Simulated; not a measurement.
input.yaml

```yaml
crystal:
  lattice:
    - [0.0, 1.7330608651, 1.7330608651]
    - [1.7330608651, 0.0, 1.7330608651]
    - [1.7330608651, 1.7330608651, 0.0]
  atoms:
    - { symbol: Ni, position: [0.0, 0.0, 0.0] }
hamiltonian:
  xc: r2scan
  pseudopotentials:
    kind: paw
    paw:
      Ni: "pseudopotentials/Ni.paw"
basis:
  ecutwfc: 500
  fft_grid_basis: typed
kpoints:
  mp_grid: { grid: [15, 15, 15], shift: [0, 0, 0] }
magnetization:
  spin_polarized: false
scf:
  occupations: { method: methfessel_paxton, width: 0.2 }
  lower_state_search: "off"
output:
  stress: true
```

Terminal output

```
Engine: dft, aarch64-unknown-linux-gnu
Pseudopotentials: kind: paw
Pseudopotential: Ni, paw, valence charge 18, recommended cutoff 500 eV (meta_gga) 
Functional definition: r2SCAN
  parameter k0 = 0.174
  parameter k1 = 0.065
  parameter a1 = 4.9479
  exchange = r2scan_x(k0 = k0, k1 = k1, a1 = a1)
  correlation = r2scan_c
Crystal: 1 atoms, lattice volume = 10.410 Å³
Basis set: ecut = 500 eV, 259 PW (Γ), exchange–correlation on 72×72×72 points (64 copies of the dense FFT grid, shifted against one another)
Bands: 13, of which v1, the nominal top of the filled ones, is band 9 counted from 1 (8 counted from 0)
Symmetry: 48 space group operations
Space group: Fm-3m (ITA 225), of the structure as read, at distance tolerance 2.2e-5 Å
k-points: 120 of 3375
Non-local potential: Ni, projectors of the file, l = 0: 3, l = 1: 2, l = 2: 3, l = 3: 1
PAW form: soft (Blöchl's): semilocal exchange-correlation on the pseudo side does not see the compensation charge
PAW frozen core: Ni, regenerated for the run's functional (the file was generated under x = pbe(κ = 0.804, μ = 0.2195149727645171), c = pbe(β = 0.06672455060314922))
PAW one-centre angular grid: Ni, 590 points (default); XC on 160 Gauss nodes
Initial density: superposition of atomic densities (neutral atoms: chi_scale 0, normalization atom), corrected by the library's trained network
Initial wavefunctions: pseudopotential atomic-orbital guess
Functional: x = r2scan, c = r2scan; τ floored in thin density (d = 2e-4 eV/Å³)
SCF iter   1: F=—  HF=-5845.117676 eV  |F-HF|=—  |Δ(HF+E_count)|=         —  Δρ=2.08e-2  dr2=2.39e-2  dr2_τ=3.25e-2  ethr=1.77e-3  ⟨swp⟩=4.9  Hψ=8020  notcnv=0
SCF iter   2: F=—  HF=-5845.173170 eV  |F-HF|=—  |Δ(HF+E_count)|=   5.55e-2  S|Δr|=    0.00e0  Δρ=1.01e-2  dr2=4.17e-3  dr2_τ=3.34e-4  ethr=1.33e-4  ⟨swp⟩=2.3  Hψ=3839  notcnv=0
SCF iter   3: F=—  HF=-5845.172462 eV  |F-HF|=—  |Δ(HF+E_count)|=   7.07e-4  S|Δr|=    0.00e0  Δρ=9.96e-3  dr2=5.64e-3  dr2_τ=2.97e-5  ethr=2.31e-5  ⟨swp⟩=2.0  Hψ=2710  notcnv=0
SCF iter   4: F=—  HF=-5845.171860 eV  |F-HF|=—  |Δ(HF+E_count)|=   6.02e-4  S|Δr|=    0.00e0  Δρ=1.53e-3  dr2=1.11e-4  dr2_τ=4.03e-6  ethr=2.31e-5  ⟨swp⟩=2.7  Hψ=2293  notcnv=0
SCF iter   5: F=—  HF=-5845.171878 eV  |F-HF|=—  |Δ(HF+E_count)|=   1.83e-5  S|Δr|=    0.00e0  Δρ=1.89e-3  dr2=2.08e-4  dr2_τ=1.06e-6  ethr=6.14e-7  ⟨swp⟩=1.2  Hψ=1787  notcnv=0
SCF iter   6: F=—  HF=-5845.171848 eV  |F-HF|=—  |Δ(HF+E_count)|=   3.08e-5  S|Δr|=    0.00e0  Δρ=6.13e-4  dr2=2.17e-5  dr2_τ=2.94e-7  ethr=6.14e-7  ⟨swp⟩=2.4  Hψ=2148  notcnv=0
SCF iter   7: F=—  HF=-5845.171837 eV  |F-HF|=—  |Δ(HF+E_count)|=   1.03e-5  S|Δr|=    0.00e0  Δρ=1.29e-4  dr2=9.73e-7  dr2_τ=1.33e-8  ethr=1.20e-7  ⟨swp⟩=2.1  Hψ=2175  notcnv=0
SCF iter   8: F=-5845.171837 eV  HF=-5845.171837 eV  |F-HF|=4.10e-9  |Δ(HF+E_count)|=   9.59e-8  S|Δr|=    0.00e0  Δρ=1.31e-5  dr2=1.05e-8  dr2_τ=2.47e-10  ethr=5.56e-10  ⟨swp⟩=4.1  Hψ=7156  notcnv=0
SCF 1 converged in 8 iterations: F = -5845.171837 eV  dr2 = 1.05e-8
SCF converged after 8 iterations
Stability not checked: this state was not tested for a lower state beside it, because cold or Methfessel-Paxton smearing, or corrected tetrahedra, fill the levels in a way that the test cannot read (fill_not_monotonic; see scf.lower_state_search)
Free energy (F): -5845.171837 eV
Harris-Foulkes:  -5845.171837 eV  (|F-HF|=4.10e-9)
Internal energy: -5845.165283 eV  (E = F + TS)
E sigma→0 (E₀):  -5845.170199 eV
Entropy (-TS):   -0.006554 eV (-6.554 meV/atom)
Fermi energy:    18.773129 eV
--- Per-component energies (eV) ---
  E_band       = -292.387438
  E_kinetic    = 283.048226
  E_local      = -3372.700023  (includes V_loc(G=0)·N_el)
  E_nonlocal   = 640.840812
  E_hartree    = 1413.177461
  E_xc         = -78.989345
  E_vxc        = -117.243208  (∫ρ·V_xc dr)
  E_paw        = -1644.574007  (= ΣΔE_a)
  E_vpaw       = -561.374518  (= ΣTr[D̂ρ^β])
  E_aug_tail   = 0.000243  (compensation charges beyond the density's cutoff)
  E_vtau       = 8.678420  (kinetic-family band-sum trace: ∫τ·v_τ [+ j·A + Jᵃ·Aᵃ] dr)
  E_ewald      = -3085.668583
  E_core_change = -0.300069  (= ΣΔE_core)
  E_smearing   = -0.006554  (= −TS)
  E_closure    = -0.000000  (closes the sum)
  Σ components = -5845.171837   (vs F -5845.171837, Δ=0.00e0)
--- Stress (GPa, compression-positive) ---
       -0.645632      -0.000000      -0.000000
        0.000000      -0.645632      -0.000000
        0.000000       0.000000      -0.645632
  P = ⅓ Tr σ = -0.6456 GPa (-6.456 kbar)
```

Launched by

```sh
dft run input.yaml --threads 2 --pin off --max-ram 5120MiB --backend cpu --events-out ev --progress --plain --runs-dir out
```

On 2 threads of Arm Neoverse V1 (shared host) this took about 1.6 s of wall time and 3 s of CPU time, with 0.3 GiB at the peak.
